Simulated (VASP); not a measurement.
# ZnCu: X-ray absorption with a core hole, part 2 of 3

Aim: an X-ray absorption edge of ZnCu by the supercell core-hole method. The cell has space group Pm-3m. The start is a cell from a database of measured crystal structures.

VASP 6.6.1, plane waves and PAW; the level of theory is named at each step.

So far: Set-up; Supercell without a hole.

## Step 3: K edge, Wyckoff site Zn b, full hole, excited electron kept

This step: supercell core-hole method, PBE, full hole, excited electron kept; plane waves and PAW (Zn, Zn, Cu) (VASP 6.6.1).

One core electron of the first atom, a species of its own in POSCAR, is moved to the lowest empty state, so the cell stays neutral. NBANDS covers the range above the edge.

Contents of INCAR:

```
SYSTEM = ZnCu
PREC = Accurate
ENCUT = 400
EDIFF = 1E-06
NELM = 100
ISMEAR = 0
SIGMA = 0.05
LREAL = .FALSE.
ALGO = Normal
GGA = PE
NBANDS = 216
LASPH = .TRUE.
LWAVE = .FALSE.
LCHARG = .FALSE.
KPAR = 2
ICORELEVEL = 2
CLNT = 1
CLN = 1
CLL = 0
CLZ = 1
CH_LSPEC = .TRUE.
CH_NEDOS = 1500
CH_SIGMA = 1
```

Contents of POSCAR:

```
ZnCu
1.0
    5.8900000000      0.0000000000      0.0000000000
    0.0000000000      5.8900000000      0.0000000000
    0.0000000000      0.0000000000      5.8900000000
Zn Zn Cu
1 7 8
Direct
    0.2500000000      0.2500000000      0.2500000000
    0.2500000000      0.2500000000      0.7500000000
    0.2500000000      0.7500000000      0.2500000000
    0.2500000000      0.7500000000      0.7500000000
    0.7500000000      0.2500000000      0.2500000000
    0.7500000000      0.2500000000      0.7500000000
    0.7500000000      0.7500000000      0.2500000000
    0.7500000000      0.7500000000      0.7500000000
    0.0000000000      0.0000000000      0.0000000000
    0.0000000000      0.0000000000      0.5000000000
    0.0000000000      0.5000000000      0.0000000000
    0.0000000000      0.5000000000      0.5000000000
    0.5000000000      0.0000000000      0.0000000000
    0.5000000000      0.0000000000      0.5000000000
    0.5000000000      0.5000000000      0.0000000000
    0.5000000000      0.5000000000      0.5000000000
```

Contents of KPOINTS:

```
Automatic mesh
0
Gamma
3 3 3
0 0 0
```

The projector-augmented-wave data sets are Zn, Zn and Cu (PBE family, release 64).

Command:

```
$ mpirun -np 8 vasp_std
```

Log:

```text
[banner, memory and clock lines left out]
running    8 mpi-ranks, on    1 nodes
 distrk:  each k-point on    4 cores,    2 groups
 distr:  one band on    1 cores,    4 groups

 POSCAR found type information on POSCAR ZnZnCu
 POSCAR found :  3 types and      16 ions
|                                                                             |
|           W    W    AA    RRRRR   N    N  II  N    N   GGGG   !!!           |
|           W    W   A  A   R    R  NN   N  II  NN   N  G    G  !!!           |
|           W    W  A    A  R    R  N N  N  II  N N  N  G       !!!           |
|           W WW W  AAAAAA  RRRRR   N  N N  II  N  N N  G  GGG   !            |
|           WW  WW  A    A  R   R   N   NN  II  N   NN  G    G                |
|           W    W  A    A  R    R  N    N  II  N    N   GGGG   !!!           |
|                                                                             |
|     For optimal performance we recommend to set                             |
|       NCORE = 2 up to number-of-cores-per-socket                            |
|     NCORE specifies how many cores store one orbital (NPAR=cpu/NCORE).      |
|     This setting can greatly improve the performance of VASP for DFT.       |
|     The default, NCORE=1 might be grossly inefficient on modern             |
|     multi-core architectures or massively parallel machines. Do your        |
|     Unfortunately you need to use the default for GW and RPA                |
|     calculations (for HF NCORE is supported but not extensively tested      |
|     yet).                                                                   |
|                                                                             |

 LDA part: xc-table for (Slater+PW92), standard interpolation
 POSCAR, INCAR and KPOINTS ok, starting setup
 FFT: planning ... GRIDC
 FFT: planning ... GRID_SOFT
 FFT: planning ... GRID
 WAVECAR not read
 entering main loop
       N       E                     dE             d eps       ncg     rms          rms(c)
DAV:   1     0.132260625191E+04    0.13226E+04   -0.43159E+04  1768   0.125E+03
DAV:   2     0.986117021002E+02   -0.12240E+04   -0.10756E+04  1728   0.275E+02
DAV:   3    -0.174908238996E+03   -0.27352E+03   -0.24898E+03  1800   0.126E+02
DAV:   4    -0.191186505755E+03   -0.16278E+02   -0.16029E+02  1976   0.360E+01
DAV:   5    -0.191373169839E+03   -0.18666E+00   -0.18654E+00  1976   0.438E+00    0.480E+01
DAV:   6    -0.189865662413E+03    0.15075E+01   -0.26337E+01  2424   0.618E+01    0.230E+01
DAV:   7    -0.181885275166E+03    0.79804E+01   -0.12264E+01  2256   0.706E+01    0.139E+01
DAV:   8    -0.181427244507E+03    0.45803E+00   -0.70959E-01  2688   0.655E+00    0.282E+00
DAV:   9    -0.181390743626E+03    0.36501E-01   -0.12381E-01  2504   0.175E+00    0.887E-01
DAV:  10    -0.181385580240E+03    0.51634E-02   -0.13644E-02  2128   0.101E+00    0.213E-01
DAV:  11    -0.181385575911E+03    0.43292E-05   -0.55903E-03  1912   0.542E-01    0.717E-02
DAV:  12    -0.181385619229E+03   -0.43318E-04   -0.85045E-04  2256   0.130E-01    0.280E-02
DAV:  13    -0.181385632036E+03   -0.12807E-04   -0.19276E-04  2000   0.711E-02    0.190E-02
DAV:  14    -0.181385630524E+03    0.15114E-05   -0.26362E-05  2184   0.355E-02    0.102E-02
DAV:  15    -0.181385629763E+03    0.76140E-06   -0.36479E-06  1664   0.120E-02
   1 F= -.18138563E+03 E0= -.18137901E+03  d E =-.132370E-01
 Starting Core_Hole_Spec
 Ending Core_Hole_Spec
```

Elapsed: 57 s, on 8 MPI ranks of AMD EPYC 7R43, shared host; peak memory 1.2 GiB.

OUTCAR, selected parts (step 3):

```text
 Found      4 irreducible k-points:

   k-points           NKPTS =      4   k-points in BZ     NKDIM =      4   number of bands    NBANDS=    216

   NELECT =     185.0000    total number of electrons

 the core state eigenenergies are
   1-  1s  -9928.7119  2s  -1254.4804  2p  -1118.2490  3s   -140.2052  3p    -94.1221

   2-  1s  -9516.2857  2s  -1149.8475  2p   -995.5002  3s   -120.7505  3p    -74.9037

   3-  1s  -9516.2857  2s  -1149.8475  2p   -995.5002  3s   -120.7505  3p    -74.9037

   4-  1s  -9516.2575  2s  -1149.8193  2p   -995.4723  3s   -120.7092  3p    -74.8615

   5-  1s  -9516.2857  2s  -1149.8475  2p   -995.5002  3s   -120.7505  3p    -74.9037

   6-  1s  -9516.2575  2s  -1149.8193  2p   -995.4723  3s   -120.7092  3p    -74.8615

   7-  1s  -9516.2575  2s  -1149.8193  2p   -995.4723  3s   -120.7092  3p    -74.8615

   8-  1s  -9516.1828  2s  -1149.7478  2p   -995.4006  3s   -120.6320  3p    -74.7839

   9-  1s  -8843.6172  2s  -1055.9149  2p   -910.3789  3s   -107.4857  3p    -64.8513

  10-  1s  -8843.6172  2s  -1055.9149  2p   -910.3789  3s   -107.4857  3p    -64.8513

  11-  1s  -8843.6172  2s  -1055.9149  2p   -910.3789  3s   -107.4857  3p    -64.8513

  12-  1s  -8843.6172  2s  -1055.9149  2p   -910.3789  3s   -107.4857  3p    -64.8513

  13-  1s  -8843.6172  2s  -1055.9149  2p   -910.3789  3s   -107.4857  3p    -64.8513

  14-  1s  -8843.6172  2s  -1055.9149  2p   -910.3789  3s   -107.4857  3p    -64.8513

  15-  1s  -8843.6172  2s  -1055.9149  2p   -910.3789  3s   -107.4857  3p    -64.8513

  16-  1s  -8843.6172  2s  -1055.9149  2p   -910.3789  3s   -107.4857  3p    -64.8513

 E-fermi :   5.4942

 k-point     1 :       0.0000    0.0000    0.0000
  band No.  band energies     occupation
    ...
     89       3.6086      2.00000
     90       3.6086      2.00000
     91       3.7240      2.00000
     92       3.7240      2.00000
     93       3.7240      2.00000
     94       6.6704      0.00000
     95       7.3290      0.00000
     96       7.3290      0.00000
     97       7.5529      0.00000
     98       7.5529      0.00000
    ...

 k-point     2 :       0.3333    0.0000    0.0000
  band No.  band energies     occupation
    ...
     89       3.6487      2.00000
     90       3.6487      2.00000
     91       4.7271      2.00000
     92       4.8216      2.00000
     93       4.8216      2.00000
     94       7.0105      0.00000
     95       7.0105      0.00000
     96       7.1647      0.00000
     97       7.7533      0.00000
     98       7.9396      0.00000
    ...

  Total        4.0052227      4.0052227      4.0052227     -0.0000000     -0.0000000     -0.0000000
  in kB       31.4044629     31.4044629     31.4044629     -0.0000000     -0.0000000     -0.0000000
  external PRESSURE =      31.4044629 kB  Pullay stress =       0.0000000 kB

 POSITION                                       TOTAL-FORCE (eV/Angst)
 -----------------------------------------------------------------------------------
      1.47250      1.47250      1.47250        -0.000000     -0.000000      0.000000
      1.47250      1.47250      4.41750        -0.000000     -0.000000      0.000000
      1.47250      4.41750      1.47250        -0.000000     -0.000000      0.000000
      1.47250      4.41750      4.41750        -0.000000     -0.000000      0.000000
      4.41750      1.47250      1.47250        -0.000000     -0.000000      0.000000
      4.41750      1.47250      4.41750        -0.000000     -0.000000     -0.000000
      4.41750      4.41750      1.47250        -0.000000     -0.000000     -0.000000
      4.41750      4.41750      4.41750        -0.000000     -0.000000     -0.000000
      0.00000      0.00000      0.00000         0.009614      0.009614      0.009614
      0.00000      0.00000      2.94500         0.009614      0.009614     -0.009614
      0.00000      2.94500      0.00000         0.009614     -0.009614      0.009614
      0.00000      2.94500      2.94500         0.009614     -0.009614     -0.009614
      2.94500      0.00000      0.00000        -0.009614      0.009614      0.009614
      2.94500      0.00000      2.94500        -0.009614      0.009614     -0.009614
      2.94500      2.94500      0.00000        -0.009614     -0.009614      0.009614
      2.94500      2.94500      2.94500        -0.009614     -0.009614     -0.009614
 -----------------------------------------------------------------------------------
    total drift:                               -0.000000      0.000000      0.000000

  FREE ENERGIE OF THE ION-ELECTRON SYSTEM (eV)
  ---------------------------------------------------
  free  energy   TOTEN  =      -181.3856297630 eV

  energy  without entropy=     -181.3723927265  energy(sigma->0) =     -181.37901124

[... 8 parts as in an earlier step ...]

[... 2 further parts left out ...]
```

This run has no spin polarisation.

Numbers from this step:

```yaml
free_energy_toten: -181.3856 eV
energy_at_zero_smearing: -181.3790 eV
fermi_energy: 5.494 eV
pressure: 3.140 GPa
```

Smoothed further by a Gaussian, to a width of roughly 2 to 2.4 eV in all; heights scale with one over the cell volume; the energy axis is the program's own, and the fall at its high end is where NBANDS ends. Imaginary dielectric function times 10^5, xx against photon energy; read off at these points:

| photon energy (eV) | imaginary dielectric function times 10^5, xx |
| --- | --- |
| 9525.7 | 0 |
| 9527.1 | 2.4e-5 |
| 9528.5 | 8.8e-4 |
| 9530.5 | 0.00953 |
| 9531.9 | 0.0118 |
| 9533.2 | 0.0206 |
| 9534.6 | 0.0303 |
| 9536.6 | 0.0353 |
| 9538.0 | 0.0426 |
| 9539.3 | 0.0346 |
| 9540.7 | 0.0301 |
| 9542.0 | 0.0382 |
| 9542.7 | 0.0339 |
| 9544.1 | 0.0265 |
| 9545.4 | 0.0394 |
| 9546.1 | 0.0457 |
| 9546.8 | 0.0441 |
| 9548.8 | 0.0153 |
| 9550.2 | 0.0155 |
| 9551.5 | 0.0224 |
| 9552.9 | 0.0269 |
| 9555.0 | 0.0256 |
| 9556.3 | 0.0269 |
| 9557.7 | 0.0205 |
| 9559.0 | 0.0199 |
| 9561.1 | 0.0336 |
| 9561.8 | 0.0348 |
| 9562.4 | 0.0327 |
| 9563.8 | 0.0251 |
| 9565.1 | 0.0124 |
| 9567.2 | 5.2e-4 |
| 9568.5 | 1.0e-5 |
| 9569.9 | 0 |

The smoothed xx curve reaches a tenth of its top at about 9529 eV.

## Step 4: K edge, Wyckoff site Zn b, no hole

This step: supercell core-hole method, PBE, no hole; plane waves and PAW (Zn, Zn, Cu) (VASP 6.6.1).

With CLZ = 0 the final states feel no hole, which shows what the hole does. NBANDS covers the range above the edge.

INCAR: that of step 3 with these lines changed.

```diff
@@ -19,3 +19,3 @@
 CLL = 0
-CLZ = 1
+CLZ = 0
 CH_LSPEC = .TRUE.
```

POSCAR is that of step 3.

KPOINTS is that of step 3.

Command:

```
$ mpirun -np 8 vasp_std
```

Log:

```text
[banner, memory and clock lines left out]
running    8 mpi-ranks, on    1 nodes
 distrk:  each k-point on    4 cores,    2 groups
 distr:  one band on    1 cores,    4 groups

 POSCAR found type information on POSCAR ZnZnCu
 POSCAR found :  3 types and      16 ions
 [... a notice as in an earlier step ...]

 LDA part: xc-table for (Slater+PW92), standard interpolation
 POSCAR, INCAR and KPOINTS ok, starting setup
 FFT: planning ... GRIDC
 FFT: planning ... GRID_SOFT
 FFT: planning ... GRID
 WAVECAR not read
 entering main loop
       N       E                     dE             d eps       ncg     rms          rms(c)
DAV:   1     0.145737130383E+04    0.14574E+04   -0.42634E+04  1768   0.122E+03
DAV:   2     0.244197927928E+03   -0.12132E+04   -0.10645E+04  1728   0.267E+02
DAV:   3    -0.315234269804E+02   -0.27572E+03   -0.25114E+03  1784   0.126E+02
DAV:   4    -0.481846587682E+02   -0.16661E+02   -0.16421E+02  1992   0.363E+01
DAV:   5    -0.483686674485E+02   -0.18401E+00   -0.18390E+00  1976   0.433E+00    0.274E+01
DAV:   6    -0.477336589396E+02    0.63501E+00   -0.25908E+01  2392   0.610E+01    0.181E+01
DAV:   7    -0.395032152388E+02    0.82304E+01   -0.90666E+00  2200   0.613E+01    0.655E+00
DAV:   8    -0.394680330015E+02    0.35182E-01   -0.59238E-01  2280   0.312E+00    0.361E+00
DAV:   9    -0.393973761258E+02    0.70657E-01   -0.36364E-02  2448   0.172E+00    0.265E-01
DAV:  10    -0.393969639902E+02    0.41214E-03   -0.43938E-03  2688   0.410E-01    0.998E-02
DAV:  11    -0.393970859188E+02   -0.12193E-03   -0.12225E-03  1984   0.247E-01    0.542E-02
DAV:  12    -0.393970571377E+02    0.28781E-04   -0.14799E-04  1992   0.112E-01    0.172E-02
DAV:  13    -0.393970580521E+02   -0.91433E-06   -0.37611E-05  1976   0.219E-02    0.141E-02
DAV:  14    -0.393970532662E+02    0.47859E-05   -0.41866E-06  1976   0.258E-02    0.269E-03
DAV:  15    -0.393970531734E+02    0.92779E-07   -0.65589E-07  1048   0.537E-03
   1 F= -.39397053E+02 E0= -.39389596E+02  d E =-.149138E-01
 Starting Core_Hole_Spec
 Ending Core_Hole_Spec
```

Wall time 57 s (8 MPI ranks); peak memory 1.2 GiB.

(Part 2 of 3 ends here.)

[Lines on the potential files, build, host, timing and source positions are cut from VASP's logs without a mark.]

[Logs are printed without paths, hosts, clocks, repeated set-up lines and the standing remarks that a program may print on its own settings, such as how far it seeks lower states.]

[Hosts, paths, dates, database ids (printed as entryN), source tags and the programs' standing remarks are cut or masked in the printed files.]
